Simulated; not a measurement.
Method: DFT PBE, scalar-relativistic, plane waves, PAW. Settings: cutoff 420 eV, Γ-centred meshes spaced at most about 0.3 Å⁻¹, and about 0.25 Å⁻¹ or finer for metals (2π included), Gaussian smearing. No spin polarisation.

These are static total energies at zero pressure.

Compare these two cells of Hf3ZrTe8, each relaxed at this level.

A.

Space group P2/m (No. 10). a = 9.944 Å, b = 3.969 Å, c = 9.951 Å, α = 90.00°, β = 92.16°, γ = 90.00°
```json
{"atom": "Zr", "site": "1h", "symmetry": "2/m", "x": "0.5000", "y": "0.5000", "z": "0.5000"}
{"atom": "Hf", "site": "2m", "symmetry": "m", "x": "0.7494", "y": "0.0000", "z": "0.7492"}
{"atom": "Hf", "site": "1b", "symmetry": "2/m", "x": "0.0000", "y": "0.5000", "z": "0.0000"}
{"atom": "Te", "site": "2m", "symmetry": "m", "x": "0.7929", "y": "0.0000", "z": "0.0398"}
{"atom": "Te", "site": "2n", "symmetry": "m", "x": "0.0428", "y": "0.5000", "z": "0.2898"}
{"atom": "Te", "site": "2m", "symmetry": "m", "x": "0.2902", "y": "0.0000", "z": "0.5401"}
{"atom": "Te", "site": "2n", "symmetry": "m", "x": "0.5430", "y": "0.5000", "z": "0.7917"}
```

B.

Space group P2/m (No. 10). a = 6.891 Å, b = 7.953 Å, c = 7.171 Å, α = 90.00°, β = 90.01°, γ = 90.00°
```csv
atom,site,symmetry,x,y,z
Zr,1b,2/m,0.0000,0.5000,0.0000
Hf,1a,2/m,0.0000,0.0000,0.0000
Hf,2j,2,0.5000,0.2504,0.0000
Te,4o,1,0.8322,0.2485,0.2482
Te,2n,m,0.3355,0.5000,0.2484
Te,2m,m,0.3331,0.0000,0.2469
```

Question: Which placement of the atoms is lower in energy, and by how much?

Answer: They are level within the accuracy (under 1 meV/atom apart). The two share one framework of sites and differ in which element sits where. A has Zr and Hf ordered on cadmium iodide sites, space group P2/m (No. 10), 32.7 Å³/atom and no gap on its mesh; B has Zr and Hf ordered on cadmium iodide sites, space group P2/m (No. 10), 32.7 Å³/atom and no gap. Counting Te atoms around Hf and Zr (those within 1.25 times the shortest such distance or 1.15 times the sum of covalent radii, 1.27 where that leaves under three), A and B both have Hf 6, Zr 6. In A, Zr is surrounded by 6 Te at 2.92 Å; Hf on a site of symmetry m is surrounded by 6 Te at 2.89–2.91 Å; Te on its first site has 3 Hf at 2.90–2.91 Å; 4 more sites not described. In B, Zr has 6 Te at 2.92 Å; Hf on a site of symmetry 2/m is surrounded by 6 Te at 2.90 Å; around Te on a site of symmetry 1 lie 2 Hf at 2.90 Å and 1 Zr at 2.92 Å; 3 more sites not described. Both come from invented guesses. Shaken at random and relaxed again, A came back. Shaken at random and relaxed again, B came back.

For metals, differences of a few meV/atom aren't resolved. No dispersion correction is applied, so the spacing and binding between layers, chains or molecules are poorly described (P2/m at 32.7 Å³/atom), and this can change margins and order among such cells. Spin–orbit coupling, which can matter for Hf and Te, is left out.
